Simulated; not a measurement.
A run on SnSe₂ (2H monolayer) left the output below. The starting cell comes from a relaxation with PBE.

Structure:
```
Sn Se
1.0
     3.79446    0.00000    0.00000
    -1.89723    3.28610    0.00000
     0.00000    0.00000   30.53192
Sn Se
1 2
Direct
  0.33333 0.66667 0.29477
  0.66667 0.33333 0.35126
  0.66667 0.33333 0.23828
```
Periodic in the plane only; c spans the vacuum.

What the program printed (shortened):
```
Pseudopotential: Sn, paw, valence charge 14, recommended cutoff 500 eV (meta_gga)
Pseudopotential: Se, paw, valence charge 16, recommended cutoff 500 eV (meta_gga)
Functional definition: r2SCAN
Crystal: 3 atoms, lattice volume = 380.701 Å³
Basis set: ecut = 500 eV, 9519 PW (Γ)
Bands: 28, of which v1, the nominal top of the filled ones, is band 23 counted from 1 (22 counted from 0)
Symmetry: 12 space group operations
Space group: P-6m2 (ITA 187)
k-points: 19 of 144 (time reversal used)
preconditioner: auto → Resta (q_TF=auto, 1.918 Å⁻¹)  ε∞=1.6  [insulator: Δε(μ)=0.321 eV  σ=0.020 eV  ℏωp=7.6 eV]
relax step 1: F+E_penalty+E_count = -16995.21999314 eV  max|allowed force component| = 3.052e-1 eV/Å  Δτ_max = 0.0000 Å  P = -1.043 N/m  Ω = 380.701 Å³
relax step 2: F+E_penalty+E_count = -16995.18887382 eV  max|allowed force component| = 8.133e-1 eV/Å  Δτ_max = 0.0759 Å  P = -0.196 N/m  Ω = 377.675 Å³  (rejected)
relax step 3: F+E_penalty+E_count = -16995.23345406 eV  max|allowed force component| = 1.988e-2 eV/Å  Δτ_max = 0.0195 Å  P = -0.234 N/m  Ω = 375.414 Å³
relax step 4: F+E_penalty+E_count = -16995.23368666 eV  max|allowed force component| = 8.186e-3 eV/Å  Δτ_max = 0.0006 Å  P = -0.155 N/m  Ω = 374.883 Å³
relax step 5: F+E_penalty+E_count = -16995.23386482 eV  max|allowed force component| = 3.679e-4 eV/Å  Δτ_max = 0.0001 Å  P = +0.002 N/m  Ω = 373.802 Å³
relax step 6: F+E_penalty+E_count = -16995.23381883 eV  max|allowed force component| = 3.548e-4 eV/Å  Δτ_max = 0.0000 Å  P = +0.002 N/m  Ω = 373.802 Å³  (SCF on a basis re-selected at this cell)
SCF converged after 5 iterations
Free energy (F): -16995.233819 eV
Internal energy: -16995.233811 eV  (E = F + TS)
E sigma→0 (E₀):  -16995.233815 eV
Entropy (-TS):   -0.000008 eV (-0.003 meV/atom)
Fermi energy:    -5.772999 eV
--- Per-component energies (eV) ---
  E_band       = -1542.978643
  E_kinetic    = 423.787263
  E_local      = -98144.946809
  E_nonlocal   = -1222.128728
  E_hartree    = 48827.207442
  E_xc         = -568.851060
  E_vxc        = -313.113256
  E_paw        = -8014.414319
  E_vpaw       = 41.938246
  E_vtau       = 17.070146
  E_ewald      = 41706.907033
  E_core_change = -2.794221
  E_smearing   = -0.000008
--- 2D stress c σ (N/m, compression-positive) ---
        0.001954       0.000000       0.000000
        0.000000       0.001954       0.000000
        0.000000       0.000000       0.000000
  P = ½ c Tr σ = 0.0020 N/m
--- Relaxed structure (5 steps of the walk, 4 accepted, 1 SCFs on fresh bases) ---
  F+E_penalty+E_count = -16995.23381883 eV   max|allowed force component| = 3.548e-4 eV/Å
  cell:  # Å, volume = 373.8019 Å³
    - [3.759918, 0.000000, 0.000000]
    - [-1.879959, 3.256185, 0.000000]
    - [0.000000, 0.000000, 30.531918]
  atoms:
    - { symbol: Sn, position: [0.333333, 0.666667, 0.294773] }
    - { symbol: Se, position: [0.666667, 0.333333, 0.350600] }
    - { symbol: Se, position: [0.666667, 0.333333, 0.238947] }
```

**Question.** Reconstruct the input.

**Answer.**
```yaml
crystal:
  # lattice and atoms as above
  periodic: [true, true, false]
kpoints:
  mp_grid: { grid: [12, 12, 1] }
hamiltonian:
  xc: r2scan
scf:
  occupations: { method: fermi_dirac, width: 0.02 }
relax:
  f_tol: 0.005
  cell: {}
```
The term E_vtau belongs to a meta-GGA, which reads the kinetic-energy density. A stress in N/m and a mesh with one point along c mark a sheet. Keys that aren't typed take their defaults; thresholds and the kind of smearing can't be read off these lines.

Wall time 10 s on 1 × NVIDIA H100 80GB HBM3 with 2 threads of AMD EPYC 7R13 Processor (Zen 3) (shared host), load about 2.2 per core; peak host memory 1.5 GiB.

The structure was generated, not taken from experiment, and needn't be the ground state; spin polarisation is off.
